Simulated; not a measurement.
Input

```yaml
crystal:
  lattice:
    - [0.0, 2.5131023094, 2.5131023094]
    - [2.5131023094, 0.0, 2.5131023094]
    - [2.5131023094, 2.5131023094, 0.0]
  atoms:
    - { symbol: Ni, position: [0.125, 0.125, 0.125], spin: 0.93 }
    - { symbol: Ni, position: [0.875, 0.875, 0.875], spin: 0.93 }
hamiltonian:
  xc: r2scan
  pseudopotentials:
    kind: paw
    paw:
      Ni: "pseudopotentials/Ni.paw"
basis:
  ecutwfc: 500
  fft_grid_basis: typed
kpoints:
  mp_grid: { grid: [12, 12, 12], shift: [0, 0, 0] }
magnetization:
  spin_polarized: true
scf:
  occupations: { method: fermi_dirac, width: 0.05 }
  lower_state_search: "off"
output:
  stress: true
  write_density: true
  write_potential: true
  elf: true
  volumetric_format: npy
```

Terminal output

```
Engine: dft, x86_64-unknown-linux-gnu
Pseudopotentials: kind: paw
Pseudopotential: Ni, paw, valence charge 18, recommended cutoff 500 eV (meta_gga) 
Functional definition: r2SCAN
  parameter k0 = 0.174
  parameter k1 = 0.065
  parameter a1 = 4.9479
  exchange = r2scan_x(k0 = k0, k1 = k1, a1 = a1)
  correlation = r2scan_c
Crystal: 2 atoms, lattice volume = 31.744 Å³
Basis set: ecut = 500 eV, 821 PW (Γ), exchange–correlation on 108×108×108 points (64 copies of the dense FFT grid, shifted against one another)
Bands: 23, of which v1, the nominal top of the filled ones, is band 18 counted from 1 (17 counted from 0)
Symmetry: 48 space group operations
Space group: Fd-3m (ITA 227), of the structure as read, at distance tolerance 3.2e-5 Å
Magnetic group: BNS 227.128 (UNI 1630), of the structure as read, at distance tolerance 3.2e-5 Å
k-points: 72 of 1728
Non-local potential: Ni, projectors of the file, l = 0: 3, l = 1: 2, l = 2: 3, l = 3: 1
PAW form: soft (Blöchl's): semilocal exchange-correlation on the pseudo side does not see the compensation charge
PAW frozen core: Ni, regenerated for the run's functional (the file was generated under x = pbe(κ = 0.804, μ = 0.2195149727645171), c = pbe(β = 0.06672455060314922))
PAW one-centre angular grid: Ni, 590 points (default); XC on 160 Gauss nodes
Initial density: superposition of atomic densities (chi_scale 0.1, normalization cell)
Starting moments: Σ|m| = 1.86 μB on 2 of 2 sites
Initial wavefunctions: pseudopotential atomic-orbital guess
Functional: x = r2scan, c = r2scan; τ floored in thin density (d = 2e-4 eV/Å³)
SCF iter   1: F=-11685.663813 eV  HF=-11688.383528 eV  |F-HF|=2.72e0  |Δ(HF+E_count)|=         —  Δρ=7.21e-2 (↑6.33e-2 ↓7.21e-2)  dr2=4.11e0  dr2_τ=2.02e-2  dr2_m=2.29e-2  M=1.443 μB ∫|m|=1.501 μB  β_m=0.30  ethr=3.10e-3  ⟨swp⟩=5.0  Hψ=13716  notcnv=0
spin=Collinear: Kerker preconditioning applied to the charge; magnetization (m = ρ↑ − ρ↓) channel mixes plain (no charge-response kernel on spin).
SCF iter   2: F=-11687.909878 eV  HF=-11687.994534 eV  |F-HF|=8.47e-2  |Δ(HF+E_count)|=   3.89e-1  Δρ=2.37e-2 (↑2.37e-2 ↓1.59e-2)  dr2=4.95e-1  dr2_τ=7.31e-3  dr2_m=2.85e-2  M=1.585 μB ∫|m|=1.696 μB  β_m=1.00  ethr=3.10e-3  ⟨swp⟩=3.0  Hψ=7615  notcnv=0  defer=15  κ⁻¹=1.0e0(r=1)
SCF iter   3: F=-11687.946581 eV  HF=-11688.005871 eV  |F-HF|=5.93e-2  |Δ(HF+E_count)|=   1.13e-2  Δρ=1.63e-2 (↑1.63e-2 ↓1.13e-2)  dr2=3.00e-1  dr2_τ=6.69e-4  dr2_m=6.96e-3  M=1.565 μB ∫|m|=1.784 μB  β_m=1.00  ethr=1.38e-3  ⟨swp⟩=2.0  Hψ=4916  notcnv=0  defer=15  κ⁻¹=3.6e-3(r=2)
SCF iter   4: F=-11687.963920 eV  HF=-11687.929344 eV  |F-HF|=3.46e-2  |Δ(HF+E_count)|=   7.65e-2  Δρ=2.86e-2 (↑1.12e-2 ↓2.86e-2)  dr2=2.68e-1  dr2_τ=7.33e-4  dr2_m=2.56e-2  M=1.685 μB ∫|m|=1.930 μB  β_m=1.00  ethr=8.33e-4  ⟨swp⟩=3.0  Hψ=6553  notcnv=0  defer=15  κ⁻¹=4.1e-5(r=3)
...
SCF iter  15: F=-11688.050959 eV  HF=-11688.050960 eV  |F-HF|=1.14e-6  |Δ(HF+E_count)|=   1.26e-4  Δρ=2.22e-4 (↑1.35e-4 ↓2.22e-4)  dr2=2.10e-5  dr2_τ=2.35e-8  dr2_m=6.18e-7  M=1.711 μB ∫|m|=2.054 μB  β_m=1.20  ethr=6.22e-8  ⟨swp⟩=2.0  Hψ=5846  notcnv=0  defer=5  κ⁻¹=6.0e-6(r=7)
SCF iter  16: F=-11688.050957 eV  HF=-11688.050894 eV  |F-HF|=6.26e-5  |Δ(HF+E_count)|=   6.57e-5  Δρ=5.34e-5 (↑5.34e-5 ↓4.12e-5)  dr2=9.45e-8  dr2_τ=4.38e-9  dr2_m=6.11e-7  M=1.714 μB ∫|m|=2.059 μB  β_m=1.20  ethr=2.78e-10  ⟨swp⟩=10.3  Hψ=30662  notcnv=0  κ⁻¹=2.8e-6(r=8)
SCF iter  17: F=-11688.050961 eV  HF=-11688.050935 eV  |F-HF|=2.64e-5  |Δ(HF+E_count)|=   4.06e-5  Δρ=4.68e-5 (↑4.68e-5 ↓2.77e-5)  dr2=9.02e-8  dr2_τ=1.68e-9  dr2_m=3.78e-7  M=1.713 μB ∫|m|=2.057 μB  β_m=1.20  ethr=2.62e-10  ⟨swp⟩=10.9  Hψ=30371  notcnv=0  κ⁻¹=1.0e-5(r=8)
SCF iter  18: F=-11688.050964 eV  HF=-11688.050963 eV  |F-HF|=7.27e-7  |Δ(HF+E_count)|=   2.87e-5  Δρ=8.25e-6 (↑4.34e-6 ↓8.25e-6)  dr2=2.88e-8  dr2_τ=7.54e-11  dr2_m=2.00e-9  M=1.712 μB ∫|m|=2.055 μB  β_m=1.20  ethr=2.51e-10  ⟨swp⟩=11.7  Hψ=32492  notcnv=0  κ⁻¹=4.8e-6(r=8)
SCF iter  19: F=-11688.050964 eV  HF=-11688.050964 eV  |F-HF|=1.40e-8  |Δ(HF+E_count)|=   8.10e-7  Δρ=2.38e-6 (↑2.21e-6 ↓2.38e-6)  dr2=3.13e-9  dr2_τ=3.62e-11  dr2_m=5.27e-11  M=1.711 μB ∫|m|=2.054 μB  ethr=7.99e-11  ⟨swp⟩=9.4  Hψ=24875  notcnv=0
SCF 1 converged in 19 iterations: F = -11688.050964 eV  dr2 = 3.13e-9
this state was not tested for a lower state beside it, because the mixer in use, unlike msr1, does not test its closes by its own steps (another_mixer; see scf.mixing.algorithm and scf.lower_state_search)
SCF converged after 19 iterations
Magnetization: 1.7115 μB (18.8557 up, 17.1443 down)
Absolute magnetization: 2.0561 μB (∫|ρ↑−ρ↓|, with the PAW one-centre terms)
Spin contamination: 0.0490 ħ² per cell (⟨S²⟩ above its minimum at these occupations)
Per-site moments (μB) at R_I (Å): [(0.9274885955163475, 0.8977693074280176), (0.9274885955163471, 0.8977693074280176)]
Free energy (F): -11688.050964 eV
Harris-Foulkes:  -11688.050964 eV  (|F-HF|=1.40e-8)
Internal energy: -11688.027367 eV  (E = F + TS)
E sigma→0 (E₀):  -11688.039166 eV
Entropy (-TS):   -0.023597 eV (-11.798 meV/atom)
Fermi energy:    11.126484 eV
--- Per-component energies (eV) ---
  E_band       = -873.589413
  E_kinetic    = 563.226133
  E_local      = -8797.949552  (includes V_loc(G=0)·N_el)
  E_nonlocal   = 1286.801773
  E_hartree    = 3708.341433
  E_xc         = -154.112881
  E_vxc        = -229.018558  (∫ρ·V_xc dr)
  E_paw        = -3293.535031  (= ΣΔE_a)
  E_vpaw       = -1130.555996  (= ΣTr[D̂ρ^β])
  E_aug_tail   = 0.000469  (compensation charges beyond the density's cutoff)
  E_vtau       = 17.227428  (kinetic-family band-sum trace: ∫τ·v_τ [+ j·A + Jᵃ·Aᵃ] dr)
  E_ewald      = -5000.199575
  E_core_change = -0.600137  (= ΣΔE_core)
  E_smearing   = -0.023597  (= −TS)
  E_closure    = 0.000000  (closes the sum)
  Σ components = -11688.050964   (vs F -11688.050964, Δ=0.00e0)
--- Stress (GPa, compression-positive) ---
       -0.033294      -0.000000       0.000000
        0.000000      -0.033294      -0.000000
       -0.000000       0.000000      -0.033294
  P = ⅓ Tr σ = -0.0333 GPa (-0.333 kbar)
--- Band table (eV; the first three rows and the last of 144) ---
  k-point 0 ↑: bands = ["-96.8796", "-96.7621", "-55.8554", "-55.8554", "-55.8554", "-55.6161", "-55.6161", "-55.6161", "3.9922", "7.3067", "7.3067", "7.3067", "7.3296", "7.3296", "8.8527", "8.8527", "8.8527", "9.9056", "9.9056", "23.3646", "23.3646", "23.3646", "23.8485"]
  k-point 1 ↑: bands = ["-96.8780", "-96.7636", "-55.8571", "-55.8571", "-55.8547", "-55.6171", "-55.6145", "-55.6145", "4.1244", "7.2026", "7.2026", "7.3128", "7.4590", "7.4590", "8.8160", "8.8491", "8.8491", "9.9032", "9.9032", "21.1049", "22.5435", "22.5435", "24.7727"]
  k-point 2 ↑: bands = ["-96.8737", "-96.7679", "-55.8616", "-55.8616", "-55.8525", "-55.6199", "-55.6100", "-55.6100", "4.5122", "7.1337", "7.1337", "7.3355", "7.5865", "7.5865", "8.7175", "8.8553", "8.8553", "9.8922", "9.8922", "18.5365", "21.6737", "21.6737", "24.6987"]
  k-point 71 ↓: bands = ["-95.2978", "-95.2978", "-54.4173", "-54.4173", "-54.2389", "-54.2389", "-54.0593", "-54.0593", "7.8410", "7.8410", "8.5555", "8.5555", "9.1730", "9.1730", "9.4527", "9.4527", "11.5238", "11.5238", "12.9976", "12.9976", "13.8791", "13.8791", "25.4515"]
```

Launched by

```sh
dft run input.yaml --threads 1 --pin off --max-ram 3584MiB --backend cpu --events-out ev --progress --plain --runs-dir out
```

On 1 thread of Intel(R) Xeon(R) Platinum 8259CL CPU @ 2.50GHz (Skylake/Cascade Lake) (shared host) this took about 53 s of wall time and 53 s of CPU time.
